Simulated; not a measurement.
## Structure relaxation of HfGeS

All numbers below come from an electronic-structure code, DFT PBE, scalar-relativistic, plane waves, PAW. Cutoff 420 eV, Γ-centred k mesh, Gaussian smearing, no spin polarisation in the final step.

HfGeS was placed on the sites of a reported KZnP cell (P6_3/mmc, No. 194), with Hf in place of K, Ge in place of Zn, S in place of P, at a guessed volume.

```
Hf Ge S
1.0
     3.66997    0.00000    0.00000
    -1.83498    3.17829    0.00000
     0.00000    0.00000    9.09866
Hf Ge S
2 2 2
Direct
  0.00000 0.00000 0.00000
  0.00000 0.00000 0.50000
  0.33333 0.66667 0.75000
  0.66667 0.33333 0.25000
  0.33333 0.66667 0.25000
  0.66667 0.33333 0.75000
```

Cell and atoms relax at zero pressure; the relaxation can't lower the symmetry of the start. After a coarse first stage the cell is made exact in the group found at 0.06 Å.

Formation energies are uncorrected and refer to the elements' standard structures at the same level.

Q: Which crystal results?

A: It keeps P6_3/mmc (No. 194), but not the shape of the type it started on. Conventional cell: a = 4.705 Å, c = 5.688 Å. Around Hf lie 2 Hf at 2.84 Å, 6 Ge at 3.07 Å and 6 S at 3.07 Å; Ge is coordinated by 5 S at 2.72–2.84 Å and 6 Hf at 3.07 Å; S has 5 Ge at 2.72–2.84 Å and 6 Hf at 3.07 Å.

```
Hf Ge S
1.0
     4.70462    0.00000    0.00000
    -2.35231    4.07432    0.00000
     0.00000    0.00000    5.68804
Hf Ge S
2 2 2
Direct
  0.00000 0.00000 0.00000
  0.00000 0.00000 0.50000
  0.33333 0.66667 0.75000
  0.66667 0.33333 0.25000
  0.33333 0.66667 0.25000
  0.66667 0.33333 0.75000
```

Q: What are its volume, energy, density and gap?

A: The volume per atom is 18.17 Å³, the density is 8.63 g/cm³ and the energy over the elements is -0.01 eV/atom. The gap on the 12×12×8 mesh is 0 eV (a metal).

The final run used a 12×12×8 mesh on its 6-atom cell and 0.10 eV smearing. For metals, differences of a few meV/atom aren't resolved. Spin–orbit coupling is left out. A structure relaxed within its symmetry needn't be a true minimum. The steps took about 7 core-minutes in all.